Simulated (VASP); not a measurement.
Crystal: NaCl.

```
Na Cl
1.0
     4.33358    0.00000    0.00000
    -2.16679    3.75299    0.00000
     0.00000    0.00000    6.95393
Na Cl
2 2
Cartesian
  0.0000 2.5020 6.9320
  2.1668 1.2510 3.4550
  0.0000 2.5020 2.6297
  2.1668 1.2510 6.1067
```

The cell was built by a generator and needn't be a form met in nature.

The cell isn't the ideal one: species swapped into the LiI type (P6_3mc, No. 186).

| Item | Value |
| --- | --- |
| Program | VASP 6.6.1 |
| Task | relaxation of cell and atoms |
| Functional | PBE |
| Potentials or basis | VASP PAW PBE potentials, release 64 (Na_pv, Cl) |
| Cutoff | 600 eV |
| k mesh | 6 × 6 × 4 |
| Occupations | gaussian, width 0.02 eV |
| Spin | no spin polarisation |

At the start: pressure 1.6 GPa; volume 28.27 Å³/atom.

Q: How do energy, volume and symmetry change on relaxing?

A: Over 29 steps the energy falls by 39.7 meV/atom and the volume is 27.96 Å³/atom (-1.1 %); space group P6_3/mmc (No. 194, to 0.05 Å).

The path:
```csv
step,energy change (eV),largest force (eV/Å),pressure (GPa),volume (Å³)
1,0.0000,0.0004,1.60,113.10
2,-0.0330,0.0135,0.71,117.77
3,-0.0424,0.0206,0.07,121.95
4,-0.0424,0.0212,-0.06,122.45
5,-0.0424,0.0210,0.00,122.24
6,-0.0426,0.0216,-0.01,122.23
7,-0.0431,0.0214,0.00,122.19
8,-0.0440,0.0235,-0.01,122.11
9,-0.0453,0.0288,-0.02,121.93
10,-0.0465,0.0419,-0.04,121.52
11,-0.0469,0.0348,0.00,121.43
12,-0.0478,0.0206,-0.01,121.17
13,-0.0487,0.0064,0.01,120.65
14,-0.0488,0.0107,-0.01,120.53
15,-0.0487,0.0219,0.00,120.29
16,-0.0490,0.0250,0.04,120.16
17,-0.0500,0.0245,0.02,119.74
18,-0.0535,0.0214,0.01,118.89
19,-0.0685,0.0033,-0.03,117.11
20,-0.1334,0.0638,-0.08,113.18
21,0.7094,2.2964,5.78,103.81
22,-0.1258,0.1185,0.03,112.85
23,-0.1322,0.0954,0.82,108.57
24,-0.1459,0.1130,0.19,111.35
25,-0.1535,0.0541,0.38,109.98
26,-0.1536,0.0691,0.34,110.22
27,-0.1537,0.0123,-0.50,114.94
28,-0.1578,0.0366,-0.10,112.54
29,-0.1589,0.0095,0.02,111.85
```

Final structure:
```
Na Cl
1.0
     4.77293    0.00000    0.00000
    -2.38647    4.13348    0.00000
     0.00000    0.00000    5.66926
Na Cl
2 2
Direct
  0.33333 0.66667 0.93829
  0.66667 0.33333 0.43829
  0.33333 0.66667 0.43671
  0.66667 0.33333 0.93671
```

Cost: the PBE cell relaxation behind this (4 atoms in its input) needed 7 min on one MPI rank of Intel Xeon 6975P-C (Granite Rapids). The command was `mpirun -np 1 vasp_std > vasp.out`. The host was shared, so the time is rough.
